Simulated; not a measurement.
The elements of this relaxed trial crystal are hidden behind letters.

```
lattice vectors (Å)
   2.8781    0.0000    0.0000
  -1.4390    2.4925    0.0000
   0.0000    0.0000   10.2752
fractional positions
X 0.0000 0.0000 0.5000
Z 0.0000 0.0000 0.0000
Z 0.0000 0.0000 0.2379
Z 0.0000 0.0000 0.7621
Q 0.3333 0.6667 0.1187
Q 0.3333 0.6667 0.6483
Q 0.6667 0.3333 0.3517
Q 0.6667 0.3333 0.8813
```

These are results of DFT PBE, scalar-relativistic, plane waves, PAW, not measurements. Plane waves to 420 eV, an 18×18×4 mesh through Γ for the 8-atom cell and 0.10 eV Gaussian smearing; no spin polarisation.

- Space group: P-3m1 (No. 164)
- Conventional cell: a = 2.878 Å, c = 10.275 Å
- Volume per atom: 9.21 Å³
- Density: 7.16 g/cm³
- Formation energy: −0.97 eV/atom
- Gap on the 18×18×4 mesh of the 8-atom cell: 0 eV (a metal)

Energies are uncorrected and count from the elements' standard states at the same level.

Question: X is a d-block element of period 6, Z is a p-block element of period 3 and Q is a p-block element of period 2. Which elements are they?

Answer: X = Ta, Z = Al, Q = N, so the formula is TaAl3N4. Density times volume gives a mean mass of 7.16 × 9.21/1.6605 = 39.7 u per atom, and this set has 39.7 u. Around Ta lie 6 N at 2.25 Å, 2 Al at 2.69 Å and 6 Ta at 2.88 Å; Al on a site of symmetry -3m is surrounded by 6 N at 2.06 Å; N on its first site is surrounded by 6 Al at 2.06 Å; 2 more sites not described. Other sets within the hints have nearly the same mass, so mass alone doesn't settle it; this one was computed.

Spin–orbit coupling, which can matter for Ta, is left out. A structure relaxed within its symmetry needn't be a true minimum.

Wall time of the runs with 8 atoms in the input, where recorded: PBE single point (3 runs), 6.3 to 21 s each; PBE cell relaxation (3 runs), 62 s to 2.5 min each. They ran on one thread of Intel Xeon at 2.5 GHz (Skylake/Cascade Lake). Launch command: `dft run input.yaml --threads 1 --pin off --max-ram 2560MiB --backend cpu --events-out ev --progress --plain --runs-dir out`. The times give a sense of scale, and aren't a controlled comparison. The hosts were shared with other jobs. The program was a development build.
